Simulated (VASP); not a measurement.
# MgO in VASP: relaxation of the atoms with r2SCAN

Aim: the relaxation of the atoms of MgO with r2SCAN.

Program: VASP 6.6.1. These are calculated values, not measurements. Logs are shortened: lines on timing, memory, paths and dates and some standing lists are left out, and cuts for length are marked.

### Step 1. Starting point

The cell holds a slab with vacuum, 10 atoms: a = 2.973 Å, b = 2.973 Å, c = 23.409 Å, α = 90.00°, β = 90.00°, γ = 90.00°.

The cell was built by a generator and needn't be a form met in nature.

### Step 2. Relaxation of the atoms, r2SCAN

Contents of INCAR:

```
SYSTEM = MgO
PREC     = Accurate       ! precision mode
ENCUT    = 520            ! plane-wave cutoff, eV
EDIFF    = 1E-6           ! SCF threshold, eV
ISMEAR   = 1              ! smearing method
SIGMA    = 0.2            ! smearing width, eV
LREAL    = .FALSE.        ! projectors in reciprocal space
LASPH    = .TRUE.         ! aspherical terms in the spheres
NELM     = 60             ! most SCF steps
ALGO     = Normal         ! electronic algorithm
ISIF     = 2              ! what is computed and relaxed
LWAVE    = .FALSE.        ! write WAVECAR
LCHARG   = .FALSE.        ! write CHGCAR
METAGGA  = R2SCAN         ! meta-GGA
LMIXTAU  = .TRUE.       
IBRION   = 2              ! ionic algorithm
NSW      = 60             ! ionic steps
EDIFFG   = -0.02          ! ionic threshold
KPAR     = 4
```

Contents of KPOINTS:

```
regular mesh
0
G
  14 14 1
  0 0 0
```

Contents of POSCAR:

```
MgO
1.0
    2.9729867371      0.0000000000      0.0000000000
    0.0000000000      2.9729867371      0.0000000000
    0.0000000000      0.0000000000     23.4090000000
Mg O
5 5
Direct
    0.0000000000      0.0000000000      0.3203895937
    0.5000000000      0.5000000000      0.4101934761
    0.0000000000      0.0000000000      0.4999973585
    0.5000000000      0.5000000000      0.5898012408
    0.0000000000      0.0000000000      0.6796051232
    0.5000000000      0.5000000000      0.3203895937
    1.0000000000      1.0000000000      0.4101934761
    0.5000000000      0.5000000000      0.4999973585
    1.0000000000      1.0000000000      0.5898012408
    0.5000000000      0.5000000000      0.6796051232
```

Potentials or basis: VASP PAW PBE potentials, release 64 (Mg, O).

Run with:

```
$ cat potpaw_PBE.64/Mg/POTCAR potpaw_PBE.64/O/POTCAR > POTCAR
$ mpirun -np 4 vasp_std > vasp.out
```

OUTCAR:

```text
SYSTEM = MgO
   PREC = Accurate
   ENCUT = 520
   EDIFF = 1E-6
   ISMEAR = 1
   LREAL = .FALSE.
   LASPH = .TRUE.
   NELM = 60
   ISIF = 2
   METAGGA = R2SCAN
   IBRION = 2
   NSW = 60
   EDIFFG = -0.02

 ion  position               nearest neighbor table
   1  0.000  0.000  0.320-   6 2.10   6 2.10   6 2.10   6 2.10   7 2.10   2 2.97   2 2.97   2 2.97
                             2 2.97
   2  0.500  0.500  0.410-   7 2.10   7 2.10   7 2.10   7 2.10   6 2.10   8 2.10   1 2.97   1 2.97
                             1 2.97   1 2.97   3 2.97   3 2.97   3 2.97   3 2.97
   3  0.000  0.000  0.500-   9 2.10   8 2.10   8 2.10   8 2.10   8 2.10   7 2.10   4 2.97   4 2.97
                             4 2.97   4 2.97   2 2.97   2 2.97   2 2.97   2 2.97
   4  0.500  0.500  0.590-   8 2.10   9 2.10   9 2.10   9 2.10   9 2.10  10 2.10   3 2.97   3 2.97
                             3 2.97   3 2.97   5 2.97   5 2.97   5 2.97   5 2.97
   5  0.000  0.000  0.680-  10 2.10  10 2.10  10 2.10  10 2.10   9 2.10   4 2.97   4 2.97   4 2.97
                             4 2.97
   6  0.500  0.500  0.320-   1 2.10   1 2.10   1 2.10   1 2.10   2 2.10
   7  0.000  0.000  0.410-   2 2.10   2 2.10   2 2.10   2 2.10   1 2.10   3 2.10
   8  0.500  0.500  0.500-   4 2.10   3 2.10   3 2.10   3 2.10   3 2.10   2 2.10
   9  0.000  0.000  0.590-   3 2.10   4 2.10   4 2.10   4 2.10   4 2.10   5 2.10
  10  0.500  0.500  0.680-   5 2.10   5 2.10   5 2.10   5 2.10   4 2.10

  LATTYP: Found a simple tetragonal cell.
 ALAT       =     2.9729867371
 C/A-ratio  =     7.8738999094

  Lattice vectors:

 A1 = (   2.9729867371,   0.0000000000,   0.0000000000)
 A2 = (   0.0000000000,   2.9729867371,   0.0000000000)
 A3 = (   0.0000000000,   0.0000000000,  23.4090000000)

Analysis of symmetry for initial positions (statically):
=====================================================================
 Subroutine PRICEL returns:
 Original cell was already a primitive cell.

 Routine SETGRP: Setting up the symmetry group for a
 simple tetragonal supercell.

 Subroutine GETGRP returns: Found 16 space group operations
 (whereof  8 operations were pure point group operations)
 out of a pool of 16 trial point group operations.

The static configuration has the point symmetry C_4v.
 The point group associated with its full space group is D_4h.

Analysis of symmetry for dynamics (positions and initial velocities):
=====================================================================
 Subroutine PRICEL returns:
 Original cell was already a primitive cell.

 Routine SETGRP: Setting up the symmetry group for a
 simple tetragonal supercell.

 Subroutine GETGRP returns: Found 16 space group operations
 (whereof  8 operations were pure point group operations)
 out of a pool of 16 trial point group operations.

The dynamic configuration has the point symmetry C_4v.
 The point group associated with its full space group is D_4h.

 Subroutine INISYM returns: Found 16 space group operations
 (whereof  8 operations are pure point group operations),
 and found     1 'primitive' translations

----------------------------------------------------------------------------------------

                                     Primitive cell

  volume of cell :     206.9040

  direct lattice vectors                    reciprocal lattice vectors
     2.972986737  0.000000000  0.000000000     0.336362079  0.000000000  0.000000000
     0.000000000  2.972986737  0.000000000     0.000000000  0.336362079  0.000000000
     0.000000000  0.000000000 23.409000000     0.000000000  0.000000000  0.042718612

  length of vectors
     2.972986737  2.972986737 23.409000000     0.336362079  0.336362079  0.042718612

  position of ions in fractional coordinates (direct lattice)
     0.000000000  0.000000000  0.320389594
     0.500000000  0.500000000  0.410193476
     0.000000000  0.000000000  0.499997359
     0.500000000  0.500000000  0.589801241
     0.000000000  0.000000000  0.679605123
     0.500000000  0.500000000  0.320389594
     0.000000000  0.000000000  0.410193476
     0.500000000  0.500000000  0.499997359
     0.000000000  0.000000000  0.589801241
     0.500000000  0.500000000  0.679605123

  ion indices of the primitive-cell ions
   primitive index   ion index
                 1           1
                 2           2
                 3           3
                 4           4
                 5           5
                 6           6
                 7           7
                 8           8
                 9           9
                10          10

----------------------------------------------------------------------------------------

 KPOINTS: regular mesh

Automatic generation of k-mesh.
 Grid dimensions read from file:
 generate k-points for:   14   14    1

 Generating k-lattice:

  Cartesian coordinates                     Fractional coordinates (reciprocal lattice)
     0.024025863  0.000000000  0.000000000     0.071428571  0.000000000  0.000000000
     0.000000000  0.024025863  0.000000000     0.000000000  0.071428571  0.000000000
     0.000000000  0.000000000  0.042718612     0.000000000  0.000000000  1.000000000

  Length of vectors
     0.024025863  0.024025863  0.042718612

  Shift w.r.t. Gamma in fractional coordinates (k-lattice)
     0.000000000  0.000000000  0.000000000

 Subroutine IBZKPT returns following result:
 ===========================================

 Found     36 irreducible k-points:

 Following reciprocal coordinates:
            Coordinates               Weight
  0.000000  0.000000  0.000000      1.000000
  0.071429  0.000000  0.000000      4.000000
  0.142857  0.000000  0.000000      4.000000
  0.214286  0.000000  0.000000      4.000000
  0.285714  0.000000  0.000000      4.000000
  0.357143  0.000000  0.000000      4.000000
[... 16 lines left out ...]
  0.285714  0.214286  0.000000      8.000000
  0.357143  0.214286  0.000000      8.000000
 [... further k-points ...]
   k-points           NKPTS =     36   k-points in BZ     NKDIM =     36   number of bands    NBANDS=     26
   number of dos      NEDOS =    301   number of ions     NIONS =     10
   total plane-waves  NPLWV = 103680
   dimension x,y,z NGX =    24 NGY =   24 NGZ =  180
   dimension x,y,z NGXF=    48 NGYF=   48 NGZF=  360
   ions per type =               5   5
   NGX,Y,Z   is equivalent  to a cutoff of  13.42, 13.42, 12.78 a.u.
   NGXF,Y,Z  is equivalent  to a cutoff of  26.84, 26.84, 25.57 a.u.
 SYSTEM =  MgO
   PREC   = accura    normal or accurate (medium, high low for compatibility)
   ISTART =      0    job   : 0-new  1-cont  2-samecut
   ICHARG =      2    charge: 1-file 2-atom 10-const
   ISPIN  =      1    spin polarized calculation?
   LNONCOLLINEAR =      F non collinear calculations
   LSORBIT =      F    spin-orbit coupling
   LASPH  =      T    aspherical Exc in radial PAW
   ENCUT  =  520.0 eV  38.22 Ry    6.18 a.u.   5.53  5.53 43.53*2*pi/ulx,y,z
   NELM   =     60;   NELMIN=  2; NELMDL= -5     # of ELM steps
   EDIFF  = 0.1E-05   stopping-criterion for ELM
   LREAL  =      F    real-space projection
   EDIFFG = -.2E-01   stopping-criterion for IOM
   NSW    =     60    number of steps for IOM
   IBRION =      2    ionic relax: 0-MD 1-quasi-New 2-CG
   NFREE  =      1    steps in history (QN), initial steepest desc. (CG)
   ISIF   =      2    stress and relaxation
   ISYM   =      2    0-nonsym 1-usesym 2-fastsym
   POTIM  = 0.5000    time-step for ionic-motion
   TEBEG  =    0.0;   TEEND  =   0.0 temperature during run
   PSTRESS=    0.0 pullay stress
   NELECT =      40.0000    total number of electrons
   NUPDOWN=      -1.0000    fix difference up-down
   EMIN   =  10.00;   EMAX   =-10.00  energy-range for DOS
   EFERMI =   0.00;   METHOD = LEGACY
   ISMEAR =     1;   SIGMA  =   0.20  broadening in eV -4-tet -1-fermi 0-gaus
   EFERMI_NEDOS =   21; number of points for ismear=-14 and -15
   IALGO  =     38    algorithm
   IMIX   =      4    mixing-type and parameters
     AMIX     =   0.40;   BMIX     =  1.00
     AMIX_MAG =   1.60;   BMIX_MAG =  1.00
  volume/ion in A,a.u.               =      20.69       139.63
  Fermi-wavevector in a.u.,A,eV,Ry     =   0.946612  1.788837 12.191824  0.896074
  Thomas-Fermi vector in A             =   2.074626
   LORBIT       =      0    0 simple, 1 ext, 2 COOP (PROOUT), +10 PAW based schemes
   METAGGA = R2SCAN    functional components
   LHFCALC =     F    Hartree Fock is set to
   AEXX    =    0.0000 exact exchange contribution
   IVDW    =     0    specifies the selected vdW correction
   LEPSILON=     F    determine dielectric tensor
   LRPA    =     F    only Hartree local field effects (RPA)
 conjugate gradient relaxation of ions
 non-spin polarized calculation
 Methfessel and Paxton  Order N= 1 SIGMA  =   0.20
  energy-cutoff  :      520.00
  volume of cell :      206.90
 maximum number of plane-waves:      5621
 NGX is ok and might be reduce to    24
   NGX = 11   NGY = 11   NGZ = 87

--------------------------------------- Ionic step        1  -------------------------------------------

 number of electron      39.9999980 magnetization

 Free energy of the ion-electron system (eV)
  ---------------------------------------------------
  ext. energy  EPLUGINS =         0.00000000
  ---------------------------------------------------
  free energy    TOTEN  =       -79.55049960 eV

  energy without entropy =      -79.56345271  energy(sigma->0) =      -79.55481730

------------------------ aborting loop EDIFF was not reached (unconverged)  ----------------------------

  FORCE on cell =-STRESS in cart. coord.  units (eV):
  Direction    XX          YY          ZZ          XY          YZ          ZX
  --------------------------------------------------------------------------------------
  -------------------------------------------------------------------------------------
  Total       -4.6030104     -4.6030104     -0.5386390      0.0000000      0.0000000      0.0000000
  in kB      -35.6437780    -35.6437780     -4.1709939      0.0000000      0.0000000      0.0000000
  external PRESSURE =     -25.1528500 kB  Pullay stress =       0.0000000 kB
[... 207 lines left out ...]
--------------------------------------- Ionic step        6  -------------------------------------------

 number of electron      39.9999989 magnetization

 Free energy of the ion-electron system (eV)
  ---------------------------------------------------
  ext. energy  EPLUGINS =         0.00000000
  ---------------------------------------------------
  free energy    TOTEN  =       -79.56955784 eV

  energy without entropy =      -79.58642864  energy(sigma->0) =      -79.57518144

 E-fermi :  -1.7117     XC(G=0):  -5.7655

 val. band max:       -1.7399544173   @ k =   0.0000   0.0000   0.0000
 cond. band min:       2.5553007776   @ k =   0.0000   0.0000   0.0000
 fundamental gap:      4.2952551949
 Fermi energy:        -1.7116635653

 k-point     1 :       0.0000    0.0000    0.0000
  band No.  band energies     occupation
      1     -19.8457      2.00000
      2     -19.4643      2.00000
      3     -18.9295      2.00000
      4     -18.5108      2.00000
      5     -18.4043      2.00000
      6      -5.6209      2.00000
[... 685 lines left out ...]
     25       8.1714      0.00000
     26       8.4613      0.00000

 [... further k-points ...]

------------------------ aborting loop because EDIFF is reached ----------------------------------------

  FORCE on cell =-STRESS in cart. coord.  units (eV):
  Direction    XX          YY          ZZ          XY          YZ          ZX
  --------------------------------------------------------------------------------------
  -------------------------------------------------------------------------------------
  Total       -4.5259314     -4.5259314     -0.4483094      0.0000000      0.0000000      0.0000000
  in kB      -35.0469110    -35.0469110     -3.4715194      0.0000000      0.0000000      0.0000000
  external PRESSURE =     -24.5217804 kB  Pullay stress =       0.0000000 kB
[... 25 lines left out ...]
  FREE ENERGIE OF THE ION-ELECTRON SYSTEM (eV)
  ---------------------------------------------------
  free  energy   TOTEN  =       -79.5695578435 eV

  energy  without entropy=      -79.5864286430  energy(sigma->0) =      -79.57518144

 reached required accuracy - stopping structural energy minimisation
```

Wall time 24 min (4 MPI ranks of Intel Xeon Platinum 8375C at 2.90GHz (Ice Lake), shared host); peak memory 0.44 GiB.

What came out:

```yaml
Free_energy: -79.5696 eV
Energy_gained_by_relaxing: 1.9 meV/atom
Ionic_steps: 6
Largest_force_after_relaxing: 0.019 eV/Å
Band_gap_on_the_k_mesh: 4.30 eV, direct
```

Forces in eV/Å, atoms in the order of the input:
```
Mg   0.000  0.000  0.018
Mg   0.000  0.000  0.013
Mg   0.000  0.000  0.000
Mg   0.000  0.000 -0.013
Mg   0.000  0.000 -0.018
O    0.000  0.000  0.019
O    0.000  0.000  0.002
O    0.000  0.000  0.000
O    0.000  0.000 -0.002
O    0.000  0.000 -0.019
```

The path:
| step | energy change (eV) | largest force (eV/Å) | pressure (GPa) |
| --- | --- | --- | --- |
| 1 | 0.0000 | 0.4594 | -2.52 |
| 2 | -0.0181 | 0.1009 | -2.48 |
| 3 | -0.0182 | 0.1003 | -2.48 |
| 4 | -0.0189 | 0.0271 | -2.47 |
| 5 | -0.0190 | 0.0273 | -2.47 |
| 6 | -0.0191 | 0.0190 | -2.45 |

Final structure:
```yaml
crystal:
  lattice:
    - [2.97299, 0.00000, 0.00000]
    - [0.00000, 2.97299, 0.00000]
    - [0.00000, 0.00000, 23.40900]
  atoms:
    - { symbol: Mg, position: [0.00000, 0.00000, 0.32143] }
    - { symbol: Mg, position: [0.50000, 0.50000, 0.41003] }
    - { symbol: Mg, position: [0.00000, 0.00000, 0.50000] }
    - { symbol: Mg, position: [0.50000, 0.50000, 0.58996] }
    - { symbol: Mg, position: [0.00000, 0.00000, 0.67856] }
    - { symbol: O, position: [0.50000, 0.50000, 0.31960] }
    - { symbol: O, position: [0.00000, 0.00000, 0.41044] }
    - { symbol: O, position: [0.50000, 0.50000, 0.50000] }
    - { symbol: O, position: [0.00000, 0.00000, 0.58955] }
    - { symbol: O, position: [0.50000, 0.50000, 0.68039] }
```

Caveat: the PAW data sets were made with another functional, which shifts forces and pressure a little.
